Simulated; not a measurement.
The elements of this relaxed trial crystal are hidden behind letters.

```
lattice vectors (Å)
  -1.6168    1.6168   11.3657
   1.6168   -1.6168   11.3657
   1.6168    1.6168  -11.3657
fractional positions
X 0.6967 0.6967 0.0000
X 0.3033 0.3033 0.0000
X 0.5000 0.5000 0.0000
Z 0.0982 0.0982 0.0000
Z 0.9018 0.9018 0.0000
Q 0.0000 0.0000 0.0000
Q 0.5985 0.5985 0.0000
Q 0.1943 0.1943 0.0000
Q 0.8057 0.8057 0.0000
Q 0.4015 0.4015 0.0000
```

Level of theory: DFT PBE, scalar-relativistic, plane waves, PAW. Plane waves to 420 eV, a 16×16×16 mesh through Γ for the 10-atom cell and 0.10 eV Gaussian smearing; no spin polarisation.

```
Space group                                  : I4/mmm (No. 139)
Conventional cell                            : a = 3.234 Å, c = 22.731 Å
Volume per atom                              : 11.88 Å³
Density                                      : 7.74 g/cm³
Energy over the elements                     : +0.30 eV/atom
Gap on the 16×16×16 mesh of the 10-atom cell : 0 eV (a metal)
```

Energies are uncorrected and count from the elements' standard states at the same level.

Q: X is a p-block element of period 5, Z is a p-block element of period 4 and Q is a p-block element of period 2. Which elements are they?

A: X = In, Z = Ga, Q = N, so the formula is In3Ga2N5. Density times volume gives a mean mass of 7.74 × 11.88/1.6605 = 55.4 u per atom, and this set has 55.4 u. Around In on a site of symmetry 4mm lie 5 N at 2.23–2.29 Å and 1 N at 2.48 Å; Ga has 6 N at 2.18–2.29 Å; N on a site of symmetry 4/mmm has 2 Ga at 2.23 Å and 4 In at 2.29 Å; 3 more sites not described. Other sets within the hints have nearly the same mass, so mass alone doesn't settle it; this one was computed.

The zero gap may come from the functional, which often closes small gaps. A structure relaxed within its symmetry needn't be a true minimum.

Wall times with 10 atoms in the input, where recorded: PBE single point (3 runs), 6.3 to 35 s each; PBE cell relaxation (2 runs), 52 s to 4.9 min each. They ran on 4 threads of Arm Neoverse V1. Launch command: `dft run input.yaml --threads 4 --pin off --max-ram 8192MiB --backend cpu --events-out ev --progress --plain --runs-dir out`. This isn't a like-for-like benchmark. The hosts were shared with other jobs. The program was a development build.
